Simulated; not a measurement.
A crystal relaxed with r2SCAN has space group Fm-3m (No. 225) and a = 10.380 Å.

```
atom  site       x       y       z
   K    8c  0.2500  0.7500  0.7500
  Pt    4a  0.0000  0.0000  0.0000
  Xx   24e  0.7608  0.0000  0.0000
```

r2SCAN gives an indirect gap of 1.34 eV, from Γ to X; the least direct gap is 1.37 eV at X. With PBE the valence top lies at Γ and the conduction bottom at X, 1.10 eV higher; the smallest vertical gap, at X, is 1.12 eV. Meshes: r2SCAN 4×4×4, PBE 4×4×4.

**Question.** Which element is Xx?
A. Br
B. Cl
C. H
D. I

**Answer.** A. Xx is Br: K2PtBr6 built on the vacancy-ordered double perovskite prototype. Around K lie 12 Br at 3.67 Å; around Pt lie 6 Br at 2.48 Å; around Br lie 1 Pt at 2.48 Å and 4 K at 3.67 Å.

No spin polarisation and no zero-point or thermal motion.

Spin-orbit coupling is left out, which matters wherever the heavy atoms make up the band edges.

Run times: 5 timed runs behind this (inputs of 9 atoms) took 14 s to 2.5 min of wall time each (median 40 s), on 4 threads of Intel Xeon at 2.5 GHz (Skylake/Cascade Lake). The hosts were shared, and the program was a development build.
